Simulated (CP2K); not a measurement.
Runs of CP2K 2026.2 on TiP. It takes space group F-43m (No. 216, cubic). The conventional cell has a = 5.551 Å, b = 5.551 Å, c = 5.551 Å, α = 90.00°, β = 90.00°, γ = 90.00°. Ti (site symmetry -43m) has 4 P at 2.40 Å as nearest neighbours. P (site symmetry -43m) is surrounded by 4 Ti at 2.40 Å. The cell was built by a generator and needn't be a form met in nature.

```csv
task,level,points a segment of the path (NPOINTS),bands added on the path,cutoff of the non-local correlation (Ry),gap on the mesh (eV),pressure (GPa)
single point,BLYP,-,-,-,none,3.7
band structure,LDA,8,2,-,none,-3.7
single point,vdW-DF-cx,-,-,300,none,(a)
band structure,SCAN,8,2,-,none,(b)
single point,PBE,-,-,-,none,0.4
```

Alike in all rows: potentials or basis POTENTIAL_UZH Ti GTH-PBE-q12, P GTH-PBE-q5; TZVP-MOLOPT-PBE-GTH basis; no spin polarisation; cell as given; k mesh 8 × 8 × 8; smearing fermi-dirac 0.05 eV.

**Question.** Estimate the missing entries.

**Answer.** (a) -1.5; (b) -0.9.

Caveats: the basis of atomic orbitals isn't converged, which shifts pressures, moduli and gaps; the potentials were made for another functional, which shifts forces and pressure (some runs).

A gap of «none» marks a metal or a gap under the smearing width.

Wall times with 2 atoms in the input: PBE single point, 31 s; LDA band structure, 35 s; BLYP single point, 37 s; vdW-DF-cx single point, 38 s; SCAN band structure, 1.7 min. They ran on one thread of AMD EPYC 9R45 (Zen 5). Launch command of the longest: `OMP_NUM_THREADS=1 cp2k.psmp -i tip_bands.inp -o tip_bands.out`. This isn't a like-for-like benchmark. The hosts were shared with other jobs.
